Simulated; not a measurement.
## Sc and In on the sites of rock salt: ordering energies of Sc2InSb3

Theory: DFT PBE, scalar-relativistic, plane waves, PAW. Settings: cutoff 420 eV, Γ-centred meshes spaced at most about 0.3 Å⁻¹, and about 0.25 Å⁻¹ or finer for metals (2π included), Gaussian smearing. No spin polarisation.

All energies are static (0 K, no zero-point motion). Each row is a relaxed arrangement of Sc and In on shared sites of the rock salt type. The column n gives the unlike atoms among the 12 nearest shared sites, averaged over those sites; energies count from the lowest row.

| row | space group | source | atoms | n (of 12) | V (Å³/atom) | gap on mesh (eV) | ΔE (meV/atom) |
| --- | --- | --- | --- | --- | --- | --- | --- |
| 1 | P-3m1 (No. 164) | invented | 6 | 4.00 | 26.93 | 0 | ? |
| 2 | I4/mmm (No. 139) | invented | 6 | 5.33 | 27.16 | 0 | 0.0 |
| 3 | Immm (No. 71) | invented | 6 | 6.67 | 27.25 | 0 | 46.0 |

The cell of row 1:

```
Sc In Sb
1.0
     4.18360    0.00000    0.00000
    -2.09180    3.62310    0.00000
     0.00000    0.00000   10.65880
Sc In Sb
2 1 3
Direct
  0.66667 0.33333 0.65771
  0.33333 0.66667 0.34229
  0.00000 0.00000 0.00000
  0.33333 0.66667 0.82112
  0.66667 0.33333 0.17888
  0.00000 0.00000 0.50000
```

Problem. Estimate the missing energy, and say where the row ranks.

Solution. 26.7 meV/atom, above row 2 and below row 3. The count n alone doesn't order these rows. Row 1: Around Sc lie 6 Sb at 2.94–2.98 Å; around In lie 6 Sb at 3.08 Å; around Sb on a site of symmetry 3m lie 3 Sc at 2.98 Å and 3 In at 3.08 Å; around Sb on a site of symmetry -3m lie 6 Sc at 2.94 Å.

For metals, differences of a few meV/atom aren't resolved. These runs have no spin–orbit coupling, which can matter for Sb. Only small cells were tried; in real samples the shared sites are often disordered. Some structure types and database cells were kept out of the candidates from the start, so a known form may be missing.
